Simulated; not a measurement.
The system is VS2.

```
V S
1.0
     3.46416    0.00000    0.00000
    -1.73208    3.00005    0.00000
     0.00000    0.00000    5.58840
V S
1 2
Direct
  0.00000 0.00000 0.00000
  0.33333 0.66667 0.25200
  0.66667 0.33333 0.74800
```

The cell was built by a generator and isn't the measured one.

* Program: an electronic-structure code
* Task: relaxation of cell and atoms
* Functional: PBEsol
* Dispersion: D3(BJ)
* Potentials or basis: built-in PAW
* Cutoff: 420 eV (not typed: the program's choice for these potentials)
* k mesh: 7 × 7 × 4
* Occupations: fermi-dirac, width 0.05 eV
* Spin: collinear spin, ferromagnetic start
* Starting moments: [2.0, 0.0, 0.0] μB

At the start: volume 19.36 Å³/atom.

Problem. Where does the relaxation end?

Solution. It ends after 7 steps and the volume is 14.84 Å³/atom (-23.4 %); space group P-3m1 (No. 164, to 0.05 Å); moment 0.00 μB per cell.

The path:
```tsv
step	energy change (eV)	largest force (eV/Å)	volume (Å³)
1	0.0000	0.8711	58.08
2	-0.5112	0.0590	51.60
3	-0.7661	0.2336	46.19
4	-0.7795	0.0460	43.88
5	-0.7842	0.0008	44.56
6	-0.7843	0.0041	44.51
7	-0.7827	0.0049	44.51
```

Final structure:
```
V S
1.0
     3.08880    0.00000    0.00000
    -1.54440    2.67498    0.00000
     0.00000    0.00000    5.38682
V S
1 2
Direct
  0.00000 0.00000 0.00000
  0.33333 0.66667 0.27206
  0.66667 0.33333 0.72794
```

Caveat: the volume moved by over 15 %; the plane-wave basis is chosen anew once the cell has moved, so the energies of steps on either side of that aren't comparable; pairwise dispersion overbinds metals, which lowers pressure and volume; the PAW data sets come from PBE, with cores solved anew for the run's functional, which leaves a small shift of forces and pressure; the starting moments weren't kept.

The PBEsol+D3(BJ) cell relaxation behind this (3 atoms in its input) took 18 s of wall time on 2 threads of Arm Neoverse V2, with a peak memory of 0.37 GiB. Launch command: `dft run input.yaml --threads 2 --pin off --max-ram 5632MiB --backend cpu --events-out ev --progress --plain --runs-dir out`. The host was shared, and the program was a development build.
